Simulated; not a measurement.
# CaS: the change of formation energy and pressure with volume per atom

Results calculated with an electronic-structure code, not measured. Plane-wave density functional theory, PAW datasets, Gaussian smearing 0.05 eV: one cell in which all forces lie under 0.002 eV/angstrom; stress (xx yy zz yz xz xy) and pressure positive in compression; site moments are of spin alone; formation energy from the elements run alike, uncorrected.

Cell of the first row (space group Fm-3m, No. 225):
```
CELL_PARAMETERS angstrom
0.00000 2.80290 2.80290
2.80290 0.00000 2.80290
2.80290 2.80290 0.00000
ATOMIC_POSITIONS crystal
Ca 0.50000 0.50000 0.50000
S 0.00000 0.00000 0.00000
```

Settings of every row: paw set soft_2; functional PBE; spin treatment none; moment partition spheres; spin axis none; wave cutoff 420 eV; k mesh 10x10x10; SCF start atoms; lower state search light; symmetry use detected.

Atom first moment, atom hubbard u: 0 on all atoms.

```
row  volume per atom (Å³)  formation energy (eV per atom)  pressure (GPa)  energy above relaxed cell (meV per atom)
  1                 22.02                         -2.1577           3.594                                     13.61
  2                 22.37                         -2.1644           2.505                                      6.97
  3                22.836                         -2.1697           1.176                                      1.65
  4                23.209                         -2.1713           0.207                                      0.05
  5                23.302                         -2.1713          -0.022                                         0
  6                23.768                               ?               ?                                         ?
  7                24.234                          -2.165          -2.079                                      6.32
  8                24.933                         -2.1531          -3.368                                     18.27
  9                25.632                         -2.1359          -4.474                                     35.44
```

Question: what formation energy and pressure should row 6 give?

Worked fit of formation energy. Take u = (V_r/V)^(2/3) − 1 with V_r = 23.255 Å³ an atom, which is twice the finite (Eulerian) strain; such expansions in the strain, on which the Birch-Murnaghan equation of state is built, carry the rest volume and the bulk modulus. The shown rows have u = 0.03705, 0.0262, 0.0122, 0.00132, -0.00135, -0.02712, -0.04539, -0.06282. Least squares give formation energy = −2.17132 + 0.0213 × u + 9.316 × u² eV per atom; a straight line predicts inner rows, each left out in turn, worse (root mean square 0.0077 against 4.2e-05 eV per atom). All shown rows lie on it to the printed digit. The withheld row has u = -0.01444, so the fit gives −2.17132 + 0.0213 × (-0.01444) + 9.316 × (-0.01444)² = -2.1697 eV per atom.

The calculation gave -2.1697 eV per atom. The fit meets it to the printed digit.

Worked fit of pressure. Take u = (V_r/V)^(2/3) − 1 with V_r = 23.255 Å³ an atom, which is twice the finite (Eulerian) strain; such expansions in the strain, on which the Birch-Murnaghan equation of state is built, carry the rest volume and the bulk modulus. The shown rows have u = 0.03705, 0.0262, 0.0122, 0.00132, -0.00135, -0.02712, -0.04539, -0.06282. Least squares give pressure = 0.0937 + 86.028 × u + 222.47 × u² + 166 × u³ GPa; a parabola predicts inner rows, each left out in turn, worse (root mean square 0.0056 against 0.0012 GPa). The rows lie off it by -0.001, 0.002, -0.001, -0.001, 0.000, 0.000, 0.000, 0.000. The pressure vanishes at u = -0.0011, or V = 23.29 Å³ an atom, and there the bulk modulus at fixed shape and fractions is B = −V dP/dV = (2/3)(1 + u) dP/du = 57 GPa. The withheld row has u = -0.01444, so the fit gives 0.0937 + 86.028 × (-0.01444) + 222.47 × (-0.01444)² + 166 × (-0.01444)³ = -1.103 GPa.

The calculation gave -1.103 GPa. The fit meets it to the printed digit.

The other values of row 6: energy above relaxed cell 1.66 meV per atom.

Cost: 9 timed runs behind this (PBE single point; inputs of 2 atoms) took 0.89 to 1.2 s of wall time each (median 0.92 s), on 2 threads of Arm Neoverse V1. Launch command: `dft run input.yaml --threads 2 --pin off --max-ram 2662MiB --backend cpu --events-out ev --progress --plain --runs-dir out`. The hosts were shared, so the times are rough. The program was a development build.
